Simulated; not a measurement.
This guess for Sn5GeTe6 is about to be relaxed.

```cif
data_structure
_symmetry_space_group_name_H-M 'P4/mmm'
_symmetry_Int_Tables_number 123
_cell_length_a 4.4228
_cell_length_b 4.4228
_cell_length_c 18.7642
_cell_angle_alpha 90.000
_cell_angle_beta 90.000
_cell_angle_gamma 90.000
_cell_volume 367.05
loop_
_atom_site_label
_atom_site_type_symbol
_atom_site_symmetry_multiplicity
_atom_site_Wyckoff_symbol
_atom_site_fract_x
_atom_site_fract_y
_atom_site_fract_z
_atom_site_occupancy
Sn1 Sn 2 g 0.00000 0.00000 0.66667 1
Sn2 Sn 2 h 0.50000 0.50000 0.83333 1
Sn3 Sn 1 d 0.50000 0.50000 0.50000 1
Ge1 Ge 1 a 0.00000 0.00000 0.00000 1
Te1 Te 2 g 0.00000 0.00000 0.83333 1
Te2 Te 1 c 0.50000 0.50000 0.00000 1
Te3 Te 2 h 0.50000 0.50000 0.33333 1
Te4 Te 1 b 0.00000 0.00000 0.50000 1
```

Level of theory: DFT PBE, scalar-relativistic, plane waves, PAW. Cutoff 420 eV, Gaussian smearing, Γ-centred meshes. Cell and atoms relax on a converged mesh. In metals the finer mesh still leaves noise of several meV/atom or more. The steps can't lower the symmetry of their start. No spin polarisation.

A guess keeps its type if space group and coordination stay and the shape of the cell changes little (axis ratios within about 15 %, angles within 6°); the volume may change.

Problem. Does this structure survive the relaxation?

Solution. It keeps its type. The symmetry stays P4/mmm (No. 123). The volume per atom grows by 4.7 %, from 30.6 to 32.0 Å³. The shortest distance goes from 3.13 Å (Ge–Te and Sn–Te) to 3.04 Å (Ge–Te). The ratio c/a of the conventional cell changes by a factor of 1.00. Counting neighbours within 15 % of an atom's shortest distance, the start has Ge 6, Sn 6, Te 6 and the end Ge 6, Sn 6, Te 6.

Formation energies are uncorrected and refer to the elements' standard structures at the same level. The references include grey tin.

Problem. At what energy does it end?

Solution. −0.24 eV/atom. A negative formation energy is needed for stability but isn't enough: competing phases decide.

The last run used an 8×8×2 mesh (in the run's order of axes) for its 12-atom cell and Gaussian smearing of 0.10 eV. These runs have no spin–orbit coupling, which can matter for Te. The reference form of Te is held partly by dispersion forces, which this level lacks. A structure relaxed within its symmetry needn't be a true minimum.

Wall time of the runs with 12 atoms in the input, where recorded: PBE single point, 14 s; PBE cell relaxation (2 runs), 4.7 to 5.4 min each. They ran on one thread of Arm Neoverse V2. Launch command: `dft run input.yaml --threads 1 --pin off --max-ram 2560MiB --backend cpu --events-out ev --progress --plain --runs-dir out`. Each time covers all that its run computed. The hosts were shared, so the times are rough. The program was a development build.
